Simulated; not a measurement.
**Sb started on a Cl site in rocksalt LiCl, 64 atoms, charge −2**

All numbers come from an electronic-structure code (PAW, plane waves, no spin–orbit coupling) at the single k point (¼, ¼, ¼) without its symmetry partners. The atoms were relaxed with PBEsol in a fixed cell; other functionals are single points on those atoms unless said otherwise. The valence top and gap of the host come from its small cell on a dense mesh, with the band extrema sought between the mesh points, lined up by the mean potential, PBEsol gap 6.34 eV, HSE06 gap 7.95 eV, r²SCAN gap 7.46 eV. The charge correction uses an assumed dielectric constant of 11.

Cell: a = 10.133 Å, b = 10.133 Å, c = 10.133 Å, α = 90.00°, β = 90.00°, γ = 90.00°.

Nearest atoms after relaxation, from the placed atom (for vacancies from the middle of the vacant sites): Li at 2.54 Å, Li at 2.54 Å, Li at 2.54 Å, Li at 2.55 Å, Li at 2.55 Å, Li at 2.55 Å.

Chemical potentials μ are those of reference phases of the elements at zero temperature by the same functional (the usual solids, diamond for C, grey Sn, and the molecules H2, N2, O2, F2, Cl2, Br2 and S8).

```tsv
functional	E(defect) − E(host) − Σ nμ + q·E_VBM (eV)	monopole (eV)	alignment (eV)	formation energy at E_F = VBM (eV)	moment (μB)	wall time, shared host
PBEsol	13.62	0.73	0.22	14.57	0 (no spin)	22 s on NVIDIA H100 (relaxation)
HSE06	15.60	0.73	0.23	16.56	0 (no spin)	62 s on NVIDIA H100
r²SCAN	14.90	0.73	0.24	15.87	0 (no spin)	28 s on NVIDIA H100
```

Task: How does the monopole term follow by hand for this cubic cell?

Result: q²·α·e²/(4πε₀)/(2εL) with the Madelung constant α = 2.837 and e²/4πε₀ = 14.40 eV·Å: 4 × 2.837 × 14.40 / (2 × 11 × 10.133) = 0.73 eV.

HSE06 one-electron levels near the gap (the ten most localised at most), from the host's valence top, not corrected for the charge's images:

```tsv
level (eV)	spin	filling	atoms sharing it	element of the atom with most weight
4.68	both	2.00	4.4	Sb
4.72	both	2.00	4.2	Sb
4.72	both	2.00	4.2	Sb
```

r²SCAN one-electron levels near the gap (the ten most localised at most), from the host's valence top, not corrected for the charge's images:

| level (eV) | spin | filling | atoms sharing it | element of the atom with most weight |
| --- | --- | --- | --- | --- |
| 4.54 | both | 2.00 | 4.3 | Sb |
| 4.58 | both | 2.00 | 4.2 | Sb |
| 4.58 | both | 2.00 | 4.2 | Sb |

All elements are taken at their own reference at once; growth conditions shift these energies, within the limits that competing phases set.

One k point and a cell of this size can leave errors of several tenths of an eV in such numbers.
